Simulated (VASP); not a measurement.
# KBr: molecular dynamics of the melt, by tags of the pair correlation

KBr, Fm-3m (no. 225), 32 atoms in the cell. PBE, molecular dynamics; PAW potentials Br, K_pv (PBE set).

| Tags of the pair correlation | Mean pressure (GPa) | Mean temperature (K) | Spread of the conserved energy (meV/atom) | Rise of the mean potential energy above the start (meV/atom) | Electronic steps per ionic step after the first | Time (s) |
|---|---|---|---|---|---|---|
| defaults | 0.57 | 1212 | 0.25 | -21.5 | 4.0 | 1747 |
| NBLOCK 2, APACO 6, NPACO 100 | 0.57 | 1212 | 0.24 | -21.5 | 4.0 | 1769 |

Limits: 800 fs of 32 atoms are too short for converged averages.

## Input of the first row

INCAR.step1:
```
  GGA = PE
  PREC = Normal
  ENCUT = 280
  EDIFF = 1E-5
  NELMIN = 4
  NELM = 60
  ALGO = Normal
  LREAL = Auto
  LASPH = True
  ISMEAR = 0
  SIGMA = 0.05
  ISYM = 0
  LWAVE = False
  LCHARG = False
  IBRION = 0
  POTIM = 2.0
  ISIF = 2
  RANDOM_SEED = 784443 0 0
  NSW = 150
  TEBEG = 2220
  TEEND = 2220
  MDALGO = 0
  SMASS = -1
  NBLOCK = 5
  NCORE = 4
```

INCAR.step2, as INCAR.step1 but for:
```
- NSW = 150
- TEEND = 2220
+ NSW = 100
+ TEEND = 1210
```

INCAR.step3, as INCAR.step2 but for:
```
- NSW = 100
- TEBEG = 2220
- MDALGO = 0
- SMASS = -1
- NBLOCK = 5
+ NSW = 400
+ TEBEG = 1210
+ MDALGO = 2
+ SMASS = 0
```

KPOINTS:
```
k-points
0
Gamma
  1 1 1
```

POSCAR.step1:
```
KBr
1.0
    0.0000000000      7.2943823673      7.2943823673
    7.2943823673      0.0000000000      7.2943823673
   14.5887647346     14.5887647346      0.0000000000
Br K
16 16
Direct
    0.2500000000      0.2500000000      0.1250000000
    0.2500000000      0.2500000000      0.3750000000
    0.2500000000      0.2500000000      0.6250000000
    0.2500000000      0.2500000000      0.8750000000
    0.2500000000      0.7500000000      0.1250000000
    0.2500000000      0.7500000000      0.3750000000
    0.2500000000      0.7500000000      0.6250000000
    0.2500000000      0.7500000000      0.8750000000
    0.7500000000      0.2500000000      0.1250000000
    0.7500000000      0.2500000000      0.3750000000
    0.7500000000      0.2500000000      0.6250000000
    0.7500000000      0.2500000000      0.8750000000
    0.7500000000      0.7500000000      0.1250000000
    0.7500000000      0.7500000000      0.3750000000
    0.7500000000      0.7500000000      0.6250000000
    0.7500000000      0.7500000000      0.8750000000
    0.0000000000      0.0000000000      0.0000000000
    0.0000000000      0.0000000000      0.2500000000
    0.0000000000      0.0000000000      0.5000000000
    0.0000000000      0.0000000000      0.7500000000
    0.0000000000      0.5000000000      0.0000000000
    0.0000000000      0.5000000000      0.2500000000
    0.0000000000      0.5000000000      0.5000000000
    0.0000000000      0.5000000000      0.7500000000
    0.5000000000      0.0000000000      0.0000000000
    0.5000000000      0.0000000000      0.2500000000
    0.5000000000      0.0000000000      0.5000000000
    0.5000000000      0.0000000000      0.7500000000
    0.5000000000      0.5000000000      0.0000000000
    0.5000000000      0.5000000000      0.2500000000
    0.5000000000      0.5000000000      0.5000000000
    0.5000000000      0.5000000000      0.7500000000
```

Commands (each step's output is kept before the next begins):
```
cat potpaw_PBE.64/Br/POTCAR potpaw_PBE.64/K_pv/POTCAR > POTCAR
cp INCAR.step1 INCAR
cp POSCAR.step1 POSCAR
mpirun -np 8 vasp_gam > vasp.out
cp CONTCAR POSCAR
cp INCAR.step2 INCAR
mpirun -np 8 vasp_gam > vasp.out
cp CONTCAR POSCAR
cp INCAR.step3 INCAR
mpirun -np 8 vasp_gam > vasp.out
```

Changes of the last row against the first:
```
(step 3)
+ NBLOCK = 2
+ APACO = 6
+ NPACO = 100
```

VASP 6.6.1 took 1747 s on 8 cores (Intel Xeon 6975P-C (Granite Rapids)), a shared host.
